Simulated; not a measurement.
Single points with r2SCAN, PAW, spin-restricted, at the geometries given.

Problem. Rank them by the largest positive Bader charge, smallest first.
A.
SnSb (500 eV, 10×10×10 mesh on the cell that ran, as a rule the primitive one, fermi-dirac 0.1 eV)
```
Sn Sb
1.0
     2.05351    3.55679    0.00000
    -2.05351    3.55679    0.00000
     0.00000   -2.37119    3.68549
Sn Sb
1 1
Direct
  0.00000 0.00000 0.00000
  0.50000 0.50000 0.50000
```
B.
LaPt5 (500 eV, 7×7×8 mesh on the cell that ran, as a rule the primitive one, fermi-dirac 0.0573 eV)
```cif
data_structure
_symmetry_space_group_name_H-M 'P6/mmm'
_symmetry_Int_Tables_number 191
_cell_length_a 5.3666
_cell_length_b 5.3666
_cell_length_c 4.4003
_cell_angle_alpha 90.000
_cell_angle_beta 90.000
_cell_angle_gamma 120.000
_cell_volume 109.75
loop_
_atom_site_label
_atom_site_type_symbol
_atom_site_symmetry_multiplicity
_atom_site_Wyckoff_symbol
_atom_site_fract_x
_atom_site_fract_y
_atom_site_fract_z
_atom_site_occupancy
La1 La 1 a 0.00000 0.00000 0.00000 1
Pt1 Pt 3 g 0.50000 0.00000 0.50000 1
Pt2 Pt 2 c 0.33333 0.66667 0.00000 1
```
C.
Ge (500 eV, 4×4×5 mesh on the cell that ran, as a rule the primitive one, fermi-dirac 0.1 eV)
```cif
data_structure
_symmetry_space_group_name_H-M 'P 1'
_symmetry_Int_Tables_number 1
_cell_length_a 4.3740
_cell_length_b 4.3002
_cell_length_c 4.1144
_cell_angle_alpha 93.095
_cell_angle_beta 92.082
_cell_angle_gamma 91.246
_cell_volume 77.20
loop_
_atom_site_label
_atom_site_type_symbol
_atom_site_fract_x
_atom_site_fract_y
_atom_site_fract_z
_atom_site_occupancy
Ge1 Ge 0.00943 0.54985 0.47357 1
Ge2 Ge 0.51321 0.03488 0.49748 1
Ge3 Ge 0.98949 0.97263 0.97836 1
Ge4 Ge 0.48691 0.54270 0.02111 1
```

Solution. C (+0.03 e), A (+0.35 e), B (+1.79 e).

Origins: SnSb, a known structure type with other elements, at an estimated volume; Ge, a known structure type with other elements, at an estimated volume; LaPt5, a known structure type with other elements, at an estimated volume. Caveats for one or more cells: the k mesh is coarse if the cell is a metal.

Run times: 3 timed runs behind this (inputs of 2 to 6 atoms) took 14 to 47 s of wall time each, on one thread of AMD EPYC 9R45 (Zen 5) or Intel Xeon 6975P-C (Granite Rapids), where recorded. Some hosts were shared with other jobs. The program was a development build.
